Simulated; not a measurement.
Elements on the sites of an ideal rock salt lattice, at a guessed lattice constant:

```
CELL_PARAMETERS angstrom
1.88675 1.88675 3.77350
-1.88675 -1.88675 3.77350
5.66025 -3.77350 1.88675
ATOMIC_POSITIONS crystal
O 0.95000 0.75000 0.60000
O 0.85000 0.25000 0.80000
O 0.35000 0.75000 0.80000
O 0.75000 0.75000 0.00000
O 0.15000 0.75000 0.20000
O 0.05000 0.25000 0.40000
O 0.55000 0.75000 0.40000
O 0.45000 0.25000 0.60000
O 0.25000 0.25000 0.00000
O 0.65000 0.25000 0.20000
Mg 0.10000 0.50000 0.80000
Mg 0.00000 0.00000 0.00000
Mg 0.30000 0.50000 0.40000
Mg 0.50000 0.50000 0.00000
Mg 0.90000 0.50000 0.20000
Zn 0.20000 0.00000 0.60000
Zn 0.60000 0.00000 0.80000
Zn 0.40000 0.00000 0.20000
Zn 0.80000 0.00000 0.40000
Zn 0.70000 0.50000 0.60000
```

Cell and atoms were relaxed without symmetry on coarser meshes and computed once more. Computed with DFT PBE, scalar-relativistic, plane waves, PAW.

Settings: cutoff 420 eV, Γ-centred mesh 5×5×3 on the computed 20-atom cell, Gaussian smearing of 0.02 eV; no spin polarisation.

The relaxation ran on 3×3×2 (shifted) and then 4×4×3 k points with a smearing of 0.1 eV, from sites shaken by 0.02 Å.

Problem. What does the relaxation give?

Solution. A volume of 9.89 Å³/atom and a gap on the mesh of 2.25 eV. It lies 1.98 eV/atom below the elements' standard states (static lattices, no corrections for gases). The atoms leave their sites by 0.03 Å (root mean square) and 0.05 Å at most, and the cell stretches by up to 0.1 % at fixed volume.

```
CELL_PARAMETERS angstrom
2.14743 2.14760 4.29481
-2.14296 -2.14293 4.29024
6.44316 -4.29583 2.14728
ATOMIC_POSITIONS crystal
O 0.95573 0.74557 0.59952
O 0.85044 0.25229 0.80510
O 0.34550 0.74696 0.80514
O 0.75639 0.74476 0.99982
O 0.15148 0.74328 0.19741
O 0.05226 0.25388 0.39780
O 0.55143 0.74493 0.39796
O 0.44604 0.25352 0.59954
O 0.24477 0.25450 0.99972
O 0.65231 0.25584 0.19742
Mg 0.10090 0.49967 0.79920
Mg 0.99955 0.99964 0.00182
Mg 0.30152 0.49965 0.39798
Mg 0.50087 0.49960 0.99937
Mg 0.90006 0.49952 0.20116
Zn 0.20029 0.99985 0.59949
Zn 0.59998 0.99967 0.80061
Zn 0.40208 0.99948 0.19675
Zn 0.80047 0.99961 0.39969
Zn 0.69890 0.49990 0.60270
```

The gap is read on a mesh, which can miss the band edges, so it can be too wide.

Cost: 2 runs of about 5.8 core-minutes in all (earlier runs that led there not counted), on Arm Neoverse V2 (shared hosts).